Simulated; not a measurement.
Structure: Sr2SeO, ordered on the rocksalt lattice (R-3m) with 4 atoms a cell, at its r2SCAN minimum. Space group R-3m (No. 166), trigonal; conventional cell a = 4.012 Å, c = 20.077 Å, 23.33 Å³ an atom. O has 6 Sr at 2.71 Å; Se has 6 Sr at 3.02 Å; Sr has 3 O at 2.71 Å and 3 Se at 3.02 Å.

```cif
data_structure
_symmetry_space_group_name_H-M 'P 1'
_symmetry_Int_Tables_number 1
_cell_length_a 7.0820
_cell_length_b 7.0820
_cell_length_c 7.0820
_cell_angle_alpha 32.911
_cell_angle_beta 32.911
_cell_angle_gamma 32.911
_cell_volume 93.30
loop_
_atom_site_label
_atom_site_type_symbol
_atom_site_fract_x
_atom_site_fract_y
_atom_site_fract_z
_atom_site_occupancy
O1 O 0.00000 0.00000 0.00000 1
Se1 Se 0.50000 0.50000 0.50000 1
Sr1 Sr 0.26341 0.26341 0.26341 1
Sr2 Sr 0.73659 0.73659 0.73659 1
```

The questions ask for values computed with an electronic-structure code on this geometry. Non-magnetic throughout. Whether this structure exists isn't addressed.

Question: What gap does r2SCAN give, and where are the band edges?

Answer: r2SCAN gives an indirect gap of 2.38 eV, from Γ to F; the least direct gap is 2.89 eV at Γ.

Question: Estimate the gap with PBE on 8×8×8.

Answer: The PBE gap is indirect, 1.97 eV (Γ to F), below the direct gap of 2.31 eV at Γ. The gap differs by -0.41 eV from r2SCAN's.

Question: How does the gap change from r2SCAN to PBE+SOC (8×8×8)?

Answer: PBE+SOC gives an indirect gap of 1.85 eV, from Γ to F; the least direct gap is 2.19 eV at Γ. Spin-orbit coupling itself accounts for -0.12 eV. The gap differs by -0.53 eV from r2SCAN's.

Only the levels marked +SOC include spin-orbit coupling.

Time and hardware: 5 timed runs behind this (inputs of 4 atoms) took 20 to 89 s of wall time each (median 48 s), on 2 threads of Intel Xeon at 2.5 GHz (Skylake/Cascade Lake). For example: PBE band structure, 20 s; r2SCAN single point, 38 s; PBE relaxation, 48 s; r2SCAN relaxation, 89 s. This isn't a like-for-like benchmark. The hosts were shared with other jobs. The program was a development build.
